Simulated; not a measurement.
EuSi (CrB-type structure)

Computed with an electronic-structure code (plane waves, PAW, 420 eV cutoff): PBE+U (U_eff = 6 eV on Eu 4f), scalar-relativistic, collinear spin, 8×8×8 k-mesh, Gaussian smearing of 0.05 eV; PAW files: the program's generated set soft_2.

```cif
data_structure
_symmetry_space_group_name_H-M 'Cmcm'
_symmetry_Int_Tables_number 63
_cell_length_a 4.6843
_cell_length_b 11.2702
_cell_length_c 3.9789
_cell_angle_alpha 90.000
_cell_angle_beta 90.000
_cell_angle_gamma 90.000
_cell_volume 210.05
loop_
_atom_site_label
_atom_site_type_symbol
_atom_site_symmetry_multiplicity
_atom_site_Wyckoff_symbol
_atom_site_fract_x
_atom_site_fract_y
_atom_site_fract_z
_atom_site_occupancy
Eu1 Eu 4 c 0.00000 0.14104 0.75000 1
Si1 Si 4 c 0.00000 0.43571 0.75000 1
```

The structure was built from a prototype; whether the compound forms in it isn't claimed.

Magnetic state: ferromagnetic, site spin moments Eu 6.94 μB.

Which orbitals carry the states at the Fermi level, and how many states are there?

Within 0.1 eV of it: Eu 5d 67 %, Si 3p 24 % (shares among the projected shells). The density of states at the Fermi level is about 1.5 states/eV per cell, averaged over 0.3 eV.

Density of states (tetrahedra, averaged over 0.4 eV; states/eV per cell of 4 atoms; energy in eV from the Fermi level; projections on Löwdin-orthogonalised atomic orbitals, summed over sites):

```tsv
E	total	Eu 4f up	Si 3p	Eu 5d up	Eu 5d down	Si 3s
-5.65	0.8	0.0	0.2	0.1	0.0	0.4
-5.25	1.4	0.0	0.3	0.1	0.1	0.7
-4.85	0.7	0.0	0.2	0.0	0.1	0.3
-4.45	0.1	0.0	0.0	0.0	0.0	0.1
-4.05	0.1	0.0	0.1	0.0	0.0	0.0
-3.65	0.8	0.0	0.5	0.1	0.0	0.0
-3.25	1.9	0.1	1.1	0.2	0.1	0.1
-2.85	2.8	0.3	1.6	0.3	0.2	0.1
-2.45	4.0	1.5	1.7	0.2	0.2	0.1
-2.05	32.5	30.3	1.4	0.3	0.2	0.1
-1.65	3.8	1.9	1.2	0.3	0.2	0.1
-1.25	4.1	0.5	2.2	0.5	0.4	0.1
-0.85	2.4	0.1	1.3	0.6	0.3	0.0
-0.45	1.8	0.0	0.7	0.5	0.4	0.0
-0.05	1.5	0.0	0.4	0.7	0.2	0.0
0.35	1.9	0.0	0.3	1.0	0.3	0.0
0.75	2.4	0.0	0.4	0.9	0.8	0.1
1.15	2.7	0.0	0.5	0.8	0.9	0.2
1.55	2.1	0.0	0.4	0.5	0.9	0.1
1.95	2.1	0.0	0.4	0.7	0.7	0.1
2.35	2.5	0.0	0.4	0.9	0.6	0.2
2.75	3.6	0.0	0.5	1.4	0.8	0.3
3.15	4.0	0.0	0.5	1.5	1.0	0.3
3.55	4.2	0.0	0.6	1.4	1.1	0.3
3.95	3.9	0.0	0.5	1.2	1.2	0.3
4.35	4.0	0.0	0.6	1.1	1.5	0.2
4.75	4.1	0.0	0.6	1.3	1.1	0.3
5.15	4.1	0.0	0.7	1.4	1.0	0.2
```

Scalar-relativistic only: spin–orbit splittings of the heavy atoms' levels are missing. The run wasn't fully tested for a lower electronic state. Site moments are of spin, integrated over atomic spheres.

Cost: the run behind this (4 atoms in its input, 3 SCF iterations) took 2.4 min of wall time on 2 threads of Arm Neoverse V1, with a peak memory of 2.2 GiB. The command was `dft run input.yaml --threads 2 --pin off --max-ram 2662MiB --backend cpu --events-out ev --progress --plain --runs-dir out`. The host was shared, so the time is rough. The program was a development build.
